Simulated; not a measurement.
All numbers below come from DFT PBE, scalar-relativistic, plane waves, PAW. Settings: cutoff 420 eV, Γ-centred meshes spaced at most about 0.3 Å⁻¹, and about 0.25 Å⁻¹ or finer for metals (2π included), Gaussian smearing. No spin polarisation.

All energies are static (0 K, no zero-point motion).

Compare these two cells of Li3Si2N3, each relaxed at this level.

A.

Space group Pm (No. 6). a = 4.695 Å, b = 2.767 Å, c = 7.026 Å, α = 90.00°, β = 104.37°, γ = 90.00°
```json
{"atom": "Li", "site": "1b", "symmetry": "m", "x": "0.0747", "y": "0.5000", "z": "0.2872"}
{"atom": "Li", "site": "1a", "symmetry": "m", "x": "0.8785", "y": "0.0000", "z": "0.7898"}
{"atom": "Li", "site": "1b", "symmetry": "m", "x": "0.4944", "y": "0.5000", "z": "0.0221"}
{"atom": "Si", "site": "1b", "symmetry": "m", "x": "0.2825", "y": "0.5000", "z": "0.6414"}
{"atom": "Si", "site": "1a", "symmetry": "m", "x": "0.6911", "y": "0.0000", "z": "0.4163"}
{"atom": "N", "site": "1a", "symmetry": "m", "x": "0.3630", "y": "0.0000", "z": "0.8167"}
{"atom": "N", "site": "1b", "symmetry": "m", "x": "0.8776", "y": "0.5000", "z": "0.5656"}
{"atom": "N", "site": "1a", "symmetry": "m", "x": "0.3382", "y": "0.0000", "z": "0.4609"}
```

B.

Space group Cmc2_1 (No. 36). a = 8.610 Å, b = 5.257 Å, c = 8.317 Å, α = 90.00°, β = 90.00°, γ = 90.00°
| atom | site | symmetry | x | y | z |
| --- | --- | --- | --- | --- | --- |
| Li | 8b | 1 | 0.1381 | 0.8777 | 0.2288 |
| Li | 4a | m.. | 0.5000 | 0.8128 | 0.0406 |
| Si | 8b | 1 | 0.3607 | 0.2220 | 0.9097 |
| N | 8b | 1 | 0.6963 | 0.9073 | 0.8977 |
| N | 4a | m.. | 0.5000 | 0.3177 | 0.7671 |

Question: Which would you expect to be lower, and how large is the difference?

Answer: B is lower, by 37 meV/atom. A has space group Pm (No. 6), 11.1 Å³/atom and no gap on its mesh; B has space group Cmc2_1 (No. 36), 11.8 Å³/atom and a gap of 1.32 eV. Counting N atoms around Li and Si (those within 1.25 times the shortest such distance or 1.15 times the sum of covalent radii; a plus sign parts nearer from farther groups; a slash parts the counts of unlike sites), A has Li 2/2+1/3+1, Si 3/5 and B has Li 3, Si 3. B holds Si–Si pairs (shortest 2.40 Å); in A the shortest Si–Si distance is 2.77 Å, near bonding range too. The lower one is the more open, so pressure narrows the difference. Both come from invented guesses. The lowest form computed isn't among them: it has space group P1 (No. 1), 10.5 Å³/atom and lies 77 meV/atom below the best shown.

Kohn–Sham gaps at this level usually fall short of measured ones. Cells relaxed within their symmetry can be saddle points. Some structure types and database cells were kept out of the candidates from the start, so a known form may be missing.
